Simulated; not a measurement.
**A Ti vacancy in cubic perovskite SrTiO3, 39 atoms, charge −4**

A calculation with the program (PAW, plane waves); the settings stand in the input.

Input:

```yaml
crystal:
  lattice:
    - [7.782821, 0.000000, 0.000000]
    - [0.000000, 7.782821, 0.000000]
    - [0.000000, 0.000000, 7.782821]
  atoms:
    - { symbol: Sr, position: [0.017117, 0.028133, 0.029589] }
    - { symbol: Sr, position: [0.019216, 0.031426, 0.486943] }
    - { symbol: Sr, position: [0.021527, 0.486658, 0.023364] }
    - { symbol: Sr, position: [0.000912, 0.494971, 0.503494] }
    - { symbol: Sr, position: [0.477456, 0.010019, 0.011443] }
    - { symbol: Sr, position: [0.492720, 0.997012, 0.477572] }
    - { symbol: Sr, position: [0.489362, 0.476840, 0.000405] }
    - { symbol: Sr, position: [0.477473, 0.470862, 0.465181] }
    - { symbol: Ti, position: [0.256698, 0.245183, 0.746205] }
    - { symbol: Ti, position: [0.242668, 0.748689, 0.259189] }
    - { symbol: Ti, position: [0.235681, 0.750031, 0.754154] }
    - { symbol: Ti, position: [0.748532, 0.250910, 0.246943] }
    - { symbol: Ti, position: [0.751750, 0.238741, 0.747275] }
    - { symbol: Ti, position: [0.747962, 0.751992, 0.236890] }
    - { symbol: Ti, position: [0.738460, 0.739921, 0.743697] }
    - { symbol: O, position: [0.258992, 0.238302, 0.982855] }
    - { symbol: O, position: [0.224858, 0.281516, 0.515540] }
    - { symbol: O, position: [0.215741, 0.779509, 0.994567] }
    - { symbol: O, position: [0.284492, 0.727063, 0.502383] }
    - { symbol: O, position: [0.730709, 0.225467, 0.997819] }
    - { symbol: O, position: [0.763831, 0.277200, 0.505679] }
    - { symbol: O, position: [0.789059, 0.779758, 0.003334] }
    - { symbol: O, position: [0.714589, 0.721062, 0.505482] }
    - { symbol: O, position: [0.984508, 0.270080, 0.242277] }
    - { symbol: O, position: [0.995125, 0.218080, 0.764571] }
    - { symbol: O, position: [0.998724, 0.722727, 0.282445] }
    - { symbol: O, position: [0.002410, 0.782194, 0.709255] }
    - { symbol: O, position: [0.514711, 0.224372, 0.267961] }
    - { symbol: O, position: [0.502450, 0.285155, 0.733867] }
    - { symbol: O, position: [0.508179, 0.777670, 0.224506] }
    - { symbol: O, position: [0.504262, 0.729229, 0.793722] }
    - { symbol: O, position: [0.236363, 0.985458, 0.265497] }
    - { symbol: O, position: [0.284283, 0.000369, 0.723738] }
    - { symbol: O, position: [0.279921, 0.520498, 0.216537] }
    - { symbol: O, position: [0.221371, 0.509429, 0.772116] }
    - { symbol: O, position: [0.777922, 0.996396, 0.279127] }
    - { symbol: O, position: [0.717392, 0.002168, 0.725144] }
    - { symbol: O, position: [0.726434, 0.503250, 0.224363] }
    - { symbol: O, position: [0.786245, 0.504571, 0.780128] }
  symmetry: { detect: false }
kpoints:
  mp_grid: { grid: [1, 1, 1], shift: [0.25, 0.25, 0.25] }
hamiltonian:
  xc: pbesol
total_charge: -4
scf:
  occupations: { method: fermi_dirac, width: 0.01 }
neb:
  images: 5
  f_tol: 0.06
  max_iterations: 90
  relax_end_points: true
  final_atoms:
    - { symbol: Sr, position: [0.017117, 0.028133, 0.029589] }
    - { symbol: Sr, position: [0.019216, 0.031426, 0.486943] }
    - { symbol: Sr, position: [0.021527, 0.486658, 0.023364] }
    - { symbol: Sr, position: [0.000912, 0.494971, 0.503494] }
    - { symbol: Sr, position: [0.477456, 0.010019, 0.011443] }
    - { symbol: Sr, position: [0.492720, 0.997012, 0.477572] }
    - { symbol: Sr, position: [0.489362, 0.476840, 0.000405] }
    - { symbol: Sr, position: [0.477473, 0.470862, 0.465181] }
    - { symbol: Ti, position: [0.250000, 0.250000, 0.250000] }
    - { symbol: Ti, position: [0.242668, 0.748689, 0.259189] }
    - { symbol: Ti, position: [0.235681, 0.750031, 0.754154] }
    - { symbol: Ti, position: [0.748532, 0.250910, 0.246943] }
    - { symbol: Ti, position: [0.751750, 0.238741, 0.747275] }
    - { symbol: Ti, position: [0.747962, 0.751992, 0.236890] }
    - { symbol: Ti, position: [0.738460, 0.739921, 0.743697] }
    - { symbol: O, position: [0.258992, 0.238302, 0.982855] }
    - { symbol: O, position: [0.224858, 0.281516, 0.515540] }
    - { symbol: O, position: [0.215741, 0.779509, 0.994567] }
    - { symbol: O, position: [0.284492, 0.727063, 0.502383] }
    - { symbol: O, position: [0.730709, 0.225467, 0.997819] }
    - { symbol: O, position: [0.763831, 0.277200, 0.505679] }
    - { symbol: O, position: [0.789059, 0.779758, 0.003334] }
    - { symbol: O, position: [0.714589, 0.721062, 0.505482] }
    - { symbol: O, position: [0.984508, 0.270080, 0.242277] }
    - { symbol: O, position: [0.995125, 0.218080, 0.764571] }
    - { symbol: O, position: [0.998724, 0.722727, 0.282445] }
    - { symbol: O, position: [0.002410, 0.782194, 0.709255] }
    - { symbol: O, position: [0.514711, 0.224372, 0.267961] }
    - { symbol: O, position: [0.502450, 0.285155, 0.733867] }
    - { symbol: O, position: [0.508179, 0.777670, 0.224506] }
    - { symbol: O, position: [0.504262, 0.729229, 0.793722] }
    - { symbol: O, position: [0.236363, 0.985458, 0.265497] }
    - { symbol: O, position: [0.284283, 0.000369, 0.723738] }
    - { symbol: O, position: [0.279921, 0.520498, 0.216537] }
    - { symbol: O, position: [0.221371, 0.509429, 0.772116] }
    - { symbol: O, position: [0.777922, 0.996396, 0.279127] }
    - { symbol: O, position: [0.717392, 0.002168, 0.725144] }
    - { symbol: O, position: [0.726434, 0.503250, 0.224363] }
    - { symbol: O, position: [0.786245, 0.504571, 0.780128] }
```

Command:

```sh
dft run in.yaml --threads 8 --pin off --max-ram 118750MiB --runs-dir r --events-out ev --progress --plain --backend cuda --devices 0, --max-vram 170GiB
```

The output:

```
979", "-8.2661", "-8.1682", "-7.9535", "-7.8449", "-7.7843", "-7.5346", "-7.4571", "-7.3809", "-7.3461", "-7.2971", "-7.2675", "-7.1959", "-7.1897", "-7.1739", "-7.1161", "-7.0753", "-7.0473", "-6.9488", "-6.8257", "-6.7499", "-6.6971", "-6.5219", "-6.4378", "-5.3430", "-5.2938", "-5.2494", "-5.2201", "-5.1926", "-5.1706", "-5.1472", "-5.1317", "-5.0592", "-5.0387", "-4.9927", "-4.9741", "-4.9441", "-4.8778", "-4.8617", "-4.8266", "-4.7861", "-4.7038", "-4.4232", "-4.4100", "-4.3203", "-4.2758", "-4.1712", "-4.0800", "4.8120", "4.8878", "4.9377", "4.9682", "5.0093", "5.0607", "5.0819", "5.1237", "5.1690", "5.2652", "5.3059", "5.3493", "5.4234", "5.6352", "5.6574", "5.7905", "5.8621", "5.8764", "5.9365", "5.9844", "6.0499", "6.1404", "6.1868", "6.2209", "6.2429", "6.3064", "6.3209", "6.4033", "6.4230", "6.5347", "6.6021", "6.6448", "6.7008", "6.8079", "6.8444", "6.9076", "7.0164", "7.1102", "7.2059", "7.2952", "7.3691", "7.5002", "7.5501", "7.6246", "7.6524", "7.7224", "7.7947", "7.8468", "7.8936", "7.9677", "8.0006", "8.0899", "8.1324", "8.1765", "8.1976", "8.2838", "8.3151", "8.3950", "8.4391", "8.5153", "8.5596", "8.6229", "8.6809", "8.7333", "8.7657", "8.8146", "8.8656", "8.9596", "9.0162", "9.1200", "9.3506", "9.5340", "11.8365", "11.8987", "11.9467", "12.5304", "12.6102", "12.6748", "12.7133", "12.7322", "12.8399", "12.8737", "12.9222", "12.9858", "13.2030", "13.3003", "13.3619", "13.4544", "13.4953", "13.5773", "13.6134", "13.6757", "13.8764", "14.4173", "14.4651", "14.5889", "14.9103", "14.9441", "15.2338", "15.5469", "15.5941", "15.7004", "15.8912", "16.0340", "16.2686", "16.3436", "16.4550", "16.5273", "16.6238", "16.6550", "16.7495"]
End of that report.
Error: NEB band did not converge after 90 iterations: max|band force component| = 5.19e-1 eV/Å (threshold 6.0e-2); raise `neb.max_iterations` in a new run, which can start from the last band evaluated (`neb.initial_path`, with `crystal.atoms` and `neb.final_atoms` set to its first and last images), add images, or start from endpoints closer to local minima. Where this run's directory can be resume
a run's events are kept only if it was started with --events-out <file>, and are in that file
```

The calculation stopped without meeting its thresholds.

The PBEsol path search behind this (39 atoms in its input) lasted 56 s of wall time on one NVIDIA GB200 GPU, with 8 threads of Arm Neoverse V2. The host was shared, so the time is rough. The program was a development build.
